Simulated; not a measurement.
The calculation used an electronic-structure code, DFT PBE, scalar-relativistic, plane waves, PAW. Settings: cutoff 420 eV, Γ-centred meshes spaced at most about 0.3 Å⁻¹, and about 0.25 Å⁻¹ or finer for metals (2π included), Gaussian smearing. No spin polarisation.

Temperature and zero-point effects are left out.

Compare these two cells of BaHf3H2, each relaxed at this level.

1.

```xyz
6
Lattice="4.7638 0.0000 0.0000 -2.3819 4.1256 0.0000 0.0000 0.0000 7.2945" Properties=species:S:1:pos:R:3 pbc="T T T"
Ba    0.0000    0.0000    0.0000
Hf    0.0000    0.0000    3.6472
Hf    2.3819    1.3752    2.8445
Hf    0.0000    2.7504    4.4500
H     2.3819    1.3752    0.8378
H     0.0000    2.7504    6.4567
```

2.

```xyz
6
Lattice="-2.4600 2.4600 4.4430 2.4600 -2.4600 4.4430 2.4600 2.4600 -4.4430" Properties=species:S:1:pos:R:3 pbc="T T T"
Ba    0.0000    0.0000    0.0000
Hf    0.0000    2.4600    2.2215
Hf    2.4600    0.0000    2.2215
Hf    0.0000    0.0000    4.4430
H     0.0000    2.4600    0.0000
H     2.4600    0.0000    0.0000
```

Question: Which is lower in energy, and by how much?

Answer: Cell 2 is lower, by 39 meV/atom. Cell 1 has space group P-3m1 (No. 164), 23.9 Å³/atom and no gap on its mesh; cell 2 has space group I4/mmm (No. 139), 17.9 Å³/atom and no gap. Counting H atoms around Ba and Hf (those within 1.25 times the shortest such distance or 1.15 times the sum of covalent radii, 1.27 where that leaves under three; the shortest distance is added where it exceeds 1.18 times the sum of covalent radii; a slash parts the counts of unlike sites), cell 1 has Ba 6, Hf 1/6 from 3.9 Å and cell 2 has Ba 4, Hf 2/4. The denser one is the lower, and pressure would at first widen the difference. Even the lower one lies +0.25 eV/atom against the reference forms of the elements (uncorrected), so neither is stable at this level. In cell 1, around Ba lie 6 H at 2.88 Å, 2 Hf at 3.65 Å and 6 Hf at 3.96 Å; around Hf on a site of symmetry -3m lie 6 Hf at 2.87 Å and 2 Ba at 3.65 Å; H has 1 Hf at 2.01 Å and 3 Ba at 2.88 Å; 1 more site not described. In cell 2, around Ba lie 4 H at 2.46 Å and 12 Hf at 3.31–3.48 Å; Hf on a site of symmetry -4m2 has 2 H at 2.22 Å, 4 Ba at 3.31 Å and 8 Hf at 3.31–3.48 Å; around H lie 2 Hf at 2.22 Å, 2 Ba at 2.46 Å and 2 Hf at 2.46 Å; 1 more site not described. Both come from invented guesses.

These runs have no spin–orbit coupling, which can matter for Hf. With hydrogen, zero-point motion can shift such differences by 10 meV/atom or more. Cells relaxed within their symmetry can be saddle points.
